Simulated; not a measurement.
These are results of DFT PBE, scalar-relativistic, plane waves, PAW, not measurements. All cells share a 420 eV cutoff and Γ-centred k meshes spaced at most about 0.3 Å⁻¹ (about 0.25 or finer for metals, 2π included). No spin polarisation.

These are static total energies at zero pressure.

Question: Which of these relaxed structures of Hf2WS2 is the lowest in energy?
A.

```
Hf W S
1.0
    -1.71308    1.71308    8.09020
     1.71308   -1.71308    8.09020
     1.71308    1.71308   -8.09020
Hf W S
2 1 2
Cartesian
  0.0000 0.0000 9.7226
  0.0000 0.0000 6.4578
  0.0000 0.0000 0.0000
  0.0000 0.0000 2.6159
  0.0000 0.0000 13.5645
```

B.

```
Hf W S
1.0
     4.14458    0.00000    0.00000
     0.00000    4.14458    0.00000
     0.00000    0.00000    5.76900
Hf W S
2 1 2
Direct
  0.50000 0.50000 0.50000
  0.00000 0.00000 0.50000
  0.50000 0.50000 0.00000
  0.00000 0.50000 0.80334
  0.50000 0.00000 0.19666
```

C.

```
Hf W S
1.0
     3.38421    0.00000    0.00000
    -1.69210    2.93081    0.00000
     0.00000    0.00000   11.62067
Hf W S
2 1 2
Direct
  0.00000 0.00000 0.28072
  0.00000 0.00000 0.71928
  0.00000 0.00000 0.50000
  0.33333 0.66667 0.15241
  0.66667 0.33333 0.84759
```

Answer: A. The next of these, C, lies 0.82 eV/atom higher. Forms: A I4/mmm; C P-3m1; B P-4m2. Counting S atoms around Hf and W (those within 1.25 times the shortest such distance or 1.15 times the sum of covalent radii; the shortest distance is added where it is long for a bond): A has Hf 4, W 2; C has Hf 3, W 6 from 4.5 Å; B has Hf 4, W 4. All come from invented guesses.

No dispersion correction is applied, so the spacing and binding between layers, chains or molecules are poorly described (P-3m1), and this can change margins and order among such cells. These runs have no spin–orbit coupling, which can matter for Hf and W. Cells relaxed within their symmetry can be saddle points. Some candidate types were left out of the draw beforehand, so a known form may be missing.
